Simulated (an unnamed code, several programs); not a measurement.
LaSb in the wurtzite structure (no longer in that coordination), relaxed with PBE in the unnamed code (plane waves, PAW): it is hexagonal, P6_3/mmc (No. 194); a = 5.560 Å, c = 6.485 Å in the conventional setting, 43.41 Å³ an atom. Around La lie 5 Sb at 3.21–3.24 Å; around Sb lie 5 La at 3.21–3.24 Å. The cell was then scaled with its shape and fractional coordinates held, which makes it stiffer than a relaxed compression. Spin-unpolarised throughout. Whether this structure exists isn't addressed.

```
V (Å³/atom)  E (meV/atom)
     40.804         21.86
     42.106          5.25
     43.409          0.00
     46.013         17.17
```

Q: Pass a cubic E = c₀ + c₁u + c₂u² + c₃u³, with u = V − 43.083 Å³, through these points.

A: c₀ = 0.33, c₁ = -1.989, c₂ = 2.995, c₃ = -0.1213 (meV and Å³).

Q: Where is the minimum, and what bulk modulus follows?

A: dE/du = 0 at u = +0.339, so V₀ = 43.42 Å³. B = V₀ d²E/dV² = 43.42 × (2c₂ + 6c₃u) = 43.42 × 5.744 = 249 meV/Å³, and 1 meV/Å³ is 0.16022 GPa: 40 GPa. A third-order Birch-Murnaghan fit to all five points gives 43.43 Å³ and 40 GPa.

Q: Predict the energy and the pressure at the withheld volume, 44.711 Å³.

A: With u = +1.628: E ≈ 4.51 meV and P = −dE/dV ≈ -1.09 GPa. The run gives 4.43 meV and, from its stress, -1.08 GPa.

Time and hardware: 5 of the runs behind this (PBE single point; inputs of 4 atoms) needed 5 to 5.7 s of wall time each (median 5.6 s), on 2 threads of Arm Neoverse V2. Launch command: `dft run input.yaml --threads 2 --pin off --max-ram 2764MiB --backend cpu --events-out ev --progress --plain --runs-dir out`. The hosts were shared, so the times are rough. The unnamed code was a development build.
